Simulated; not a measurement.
# Calculated electrostatic potentials at the Ti nuclei for Ti₅Ge₃ under strain

Cell: a structure deposited in the COD, relaxed with PBE at fixed cell and then changed (z stretched by 1 %, ions relaxed).

```
Ti Ge
1.0
     7.53700    0.00000    0.00000
    -3.76850    6.52723    0.00000
     0.00000    0.00000    5.27523
Ti Ge
10 6
Direct
  0.33333 0.66667 0.00000
  0.66667 0.33333 0.50000
  0.66667 0.33333 0.00000
  0.33333 0.66667 0.50000
  0.25053 0.00000 0.25000
  0.25053 0.25053 0.75000
  0.00000 0.25053 0.25000
  0.74947 0.00000 0.75000
  0.74947 0.74947 0.25000
  0.00000 0.74947 0.75000
  0.61017 0.00000 0.25000
  0.61017 0.61017 0.75000
  0.00000 0.61017 0.25000
  0.38983 0.00000 0.75000
  0.38983 0.38983 0.25000
  0.00000 0.38983 0.75000
```

Sites (sets of like atoms) are named by element and the number of their first atom in this list.

Computed with an electronic-structure code: DFT, PBE, plane waves and PAW, scalar-relativistic, 420 eV cutoff, Γ-centred 6×6×7 k-points, Fermi–Dirac smearing 0.05 eV.

The potential at a nucleus is that of all electrons and the other nuclei. A higher potential binds the core electrons more strongly, so differences between sites of one element are the initial-state part of core-level shifts.

(1) Rank the Ti sites by the potential at the nucleus, lowest first, and give each against the lowest.
A. atom 5: 5 Ge at 2.58–2.84 Å, 10 Ti at 3.16–3.27 Å
B. atom 1: 8 Ti at 2.64–3.16 Å, 6 Ge at 2.68 Å

Results:

(1) B (0.00 V), A (0.69 V).

The run behind this (16 atoms in its input) needed 67 s (wall time) on 4 threads of Intel Xeon Platinum 8375C (Ice Lake), with a peak memory of 1.6 GiB. Command: `dft run input.yaml --threads 4 --pin off --max-ram 8192MiB --backend cpu --events-out ev --progress --plain --runs-dir out`. The host was shared, and the program was a development build.
